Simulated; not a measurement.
Level of theory: DFT PBE, scalar-relativistic, plane waves, PAW. Settings: cutoff 420 eV, Γ-centred meshes spaced at most about 0.3 Å⁻¹, and about 0.25 Å⁻¹ or finer for metals (2π included), Gaussian smearing. No spin polarisation.

Each guess is relaxed in cell and atoms at zero pressure, on a coarse mesh first where it starts far from rest and then on a converged one. The steps can't lower the symmetry of the start, but it can rise. Energies are static (0 K, no zero-point motion).

Two unrelaxed guesses for Ta2AlC2N:

Guess 1.

```
CELL_PARAMETERS angstrom
3.87978 0.00000 0.00000
0.00000 3.87978 0.00000
0.00000 0.00000 4.98040
ATOMIC_POSITIONS crystal
Ta 0.50000 0.50000 0.27880
Ta 0.50000 0.50000 0.72120
Al 0.00000 0.00000 0.50000
C 0.00000 0.50000 0.00000
C 0.50000 0.00000 0.00000
N 0.00000 0.00000 0.00000
```

Guess 2.

```
CELL_PARAMETERS angstrom
-1.94234 1.94234 5.17904
1.94234 -1.94234 5.17904
1.94234 1.94234 -5.17904
ATOMIC_POSITIONS crystal
Ta 0.64575 0.64575 0.00000
Ta 0.35425 0.35425 0.00000
Al 0.00000 0.00000 0.00000
C 0.25000 0.75000 0.50000
C 0.75000 0.25000 0.50000
N 0.50000 0.50000 0.00000
```

**Question.** Which guess leads to the lower structure, and by how much?

**Answer.** Guess 2 ends lower, by 1.15 eV/atom. Guess 1: P4/mmm at 12.5 Å³/atom → P4/mmm at 12.5 Å³/atom; Guess 2: I4/mmm at 13.0 Å³/atom → I4/mmm at 14.3 Å³/atom. Counting C or N atoms around Al and Ta (for each partner element, those within 1.25 times its shortest distance or 1.15 times the sum of covalent radii, where it is the nearest in units of that sum or under 1.3; a plus sign parts groups by distance over the sum of covalent radii; the shortest distance is added where it exceeds 1.18 times the sum of covalent radii), the end of guess 1 has Ta 4+4, Al 2 from 3.1 Å and the end of guess 2 has Ta 5, Al 4 from 2.9 Å. End of guess 1. Conventional cell: a = 3.483 Å, c = 6.202 Å. Ta is surrounded by 4 C at 2.23 Å, 1 Ta at 2.78 Å, 4 N at 2.83 Å and 4 Al at 3.00 Å; Al is surrounded by 8 Ta at 3.00 Å and 2 N at 3.10 Å; C is surrounded by 2 N at 1.74 Å and 4 Ta at 2.23 Å; N is surrounded by 4 C at 1.74 Å, 8 Ta at 2.83 Å and 2 Al at 3.10 Å. End of guess 2. Conventional cell: a = 4.138 Å, c = 10.012 Å. Around Ta lie 1 N at 1.95 Å, 4 C at 2.14 Å and 1 Al at 3.06 Å; Al has 4 N at 2.93 Å, 2 Ta at 3.06 Å and 8 C at 3.25 Å; around C lie 4 Ta at 2.14 Å, 4 C at 2.93 Å, 4 Al at 3.25 Å and 4 N at 3.25 Å; N is surrounded by 2 Ta at 1.95 Å and 4 Al at 2.93 Å.

Ends held by symmetry can be saddle points. These runs have no spin–orbit coupling, which can matter for Ta.
